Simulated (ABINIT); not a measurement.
Wanted: the native input for an ABINIT 10.8.3 (patched build) run.

| Quantity | Value |
| --- | --- |
| Task | equation of state |
| Functional | PBE |
| Potentials or basis | JTH PAW PBE v2.0 |
| Cutoff | 599 eV |
| k mesh | 9 × 9 × 8 |
| Occupations | fermi-dirac, width 0.05 eV |
| Spin | no spin polarisation |
| Fine-grid cutoff | 1197.3 eV |

The system is PdS.

```xyz
2
Lattice="3.6087 0.0000 0.0000 -1.8043 3.1252 0.0000 0.0000 0.0000 3.5219" Properties=species:S:1:pos:R:3 pbc="T T T"
Pd    0.0000    0.0000    0.0000
S     1.8043    1.0417    1.7609
```

Measurements of this composition are mostly on another form, of space group No. 84.

These files were run (other wordings do the same):

run.abi

```
# Datasets: one volume each
ndtset 7
getwfk -1
scalecart1 3*0.9795861087
scalecart2 3*0.9864848297
scalecart3 3*0.9932883884
scalecart4 3*1.0000000000
scalecart5 3*1.0066227096
scalecart6 3*1.0131594038
scalecart7 3*1.0196128224

# Pseudopotentials
pp_dirpath "./"
pseudos "Pd.GGA_PBE-JTH.xml, S.GGA_PBE-JTH.xml"

# Structure
acell 3.60865777 3.6086577654 3.52187119 Angstrom
rprim
     1.0000000000     0.0000000000     0.0000000000
    -0.4999999992     0.8660254042     0.0000000000
     0.0000000000     0.0000000000     1.0000000000
ntypat 2
znucl 46 16
natom 2
typat 1 2
xred
     0.0000000000     0.0000000000     0.0000000000
     0.6666666667     0.3333333333     0.5000000000

# Plane-wave basis
ecut 22.0
pawecutdg 44.0
pawxcdev 0

# k points
kptopt 1
ngkpt 9 9 8
nshiftk 1
shiftk 0.0 0.0 0.0

# Exchange and correlation
ixc 11

# Bands and occupations
nband 16
occopt 3
tsmear 0.00183747

# SCF cycle
nstep 100
tolvrs 1.0e-9

# Output
iomode 3
prtwf 1
prtden 0
prteig 0
prtebands 0
enunit 1
```

Potentials or basis: JTH PAW PBE v2.0.

The run is started by

```console
$ abinit run.abi > log 2>&1
```

Results of the run:

The equilibrium volume is outside the volumes run.

Run time: 7.7 min on 1 thread of Arm Neoverse V1 (shared host), peak memory 0.18 GiB.
